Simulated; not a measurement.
Below is a relaxed structure of MgSe. The cell was reached from a generator's guess, though it ends in a space group that the Crystallography Open Database lists for this formula.

Level of theory: DFT PBE, scalar-relativistic, plane waves, PAW. Cutoff 420 eV, Γ-centred mesh, Gaussian smearing, no spin polarisation.

```cif
data_structure
_symmetry_space_group_name_H-M 'P 1'
_symmetry_Int_Tables_number 1
_cell_length_a 3.8950
_cell_length_b 3.8950
_cell_length_c 3.8950
_cell_angle_alpha 60.000
_cell_angle_beta 60.000
_cell_angle_gamma 60.000
_cell_volume 41.78
loop_
_atom_site_label
_atom_site_type_symbol
_atom_site_fract_x
_atom_site_fract_y
_atom_site_fract_z
_atom_site_occupancy
Mg1 Mg 0.00000 0.00000 0.00000 1
Se1 Se 0.50000 0.50000 0.50000 1
```

Formation energies are uncorrected and refer to the elements' standard structures at the same level.

Q: Find its symmetry and describe it.

A: Fm-3m (No. 225), the rock salt type. Conventional cell: a = 5.508 Å. Mg has 6 Se at 2.75 Å; around Se lie 6 Mg at 2.75 Å.

Q: How far does it lie from the elements in energy?

A: −1.241 eV/atom. It lies below the elements, which doesn't yet make it stable against other compounds or structures.

Q: Is it a metal?

A: No, the gap on the 8×8×8 mesh is 1.77 eV.

The last run used an 8×8×8 mesh for its 2-atom cell and Gaussian smearing of 0.02 eV. Kohn–Sham gaps at this level usually fall short of measured ones. The reference form of Se is held partly by dispersion forces, which this level lacks. A structure relaxed within its symmetry needn't be a true minimum.

Wall-clock times, where recorded: PBE cell relaxation (3 runs, 2 to 8 atoms), 2 s to 3.9 min each; PBE single point (8 atoms), 7.7 s. They ran on one thread of Arm Neoverse V1. Launch command: `dft run input.yaml --threads 1 --pin off --max-ram 2560MiB --backend cpu --events-out ev --progress --plain --runs-dir out`. This isn't a like-for-like benchmark. The hosts were shared with other jobs. The program was a development build.
